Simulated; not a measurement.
MnAs (P6_3/mmc) at 2 levels of theory

One geometry, relaxed with PBE; plane waves with PAW potentials, scalar-relativistic. Collinear spin, ending at 5.7 μB a primitive cell. Gaps are the least over mesh and band path; pressure is positive in compression.

```xyz
4
Lattice="3.6562 0.0000 0.0000 -1.8281 3.1664 0.0000 0.0000 0.0000 5.5024" Properties=species:S:1:pos:R:3 pbc="T T T"
Mn    0.0000    0.0000    2.7512
Mn    0.0000    0.0000    0.0000
As    0.0000    2.1109    4.1268
As    1.8281    1.0555    1.3756
```

| level | cutoff (eV) | k mesh | gap (eV) | pressure (GPa) | largest moment (μB) |
| --- | --- | --- | --- | --- | --- |
| PBE | 420 | 12×12×8 | 0 | 0.0 | 2.85 |

Task: What comes out on the same cell with r2SCAN?

Result:
| level | cutoff (eV) | k mesh | gap (eV) | pressure (GPa) | largest moment (μB) |
| --- | --- | --- | --- | --- | --- |
| r2SCAN | 500 | 12×12×8 | 0 | 7.0 | 3.46 |

The state reached may not be the lowest one.

The cell was reached from a generator's guess, though it ends in a space group that the part of the Crystallography Open Database at hand lists for this formula.

Time and hardware: 4 of the runs behind this (inputs of 4 atoms) took 22 to 97 s of wall time each, on one thread of AMD EPYC 9R45 (Zen 5). Among them: PBE cell relaxation (2 runs), 22 to 39 s each; r2SCAN single point, 97 s. Each time covers all that its run computed. The hosts were shared, so the times are rough. The program was a development build.
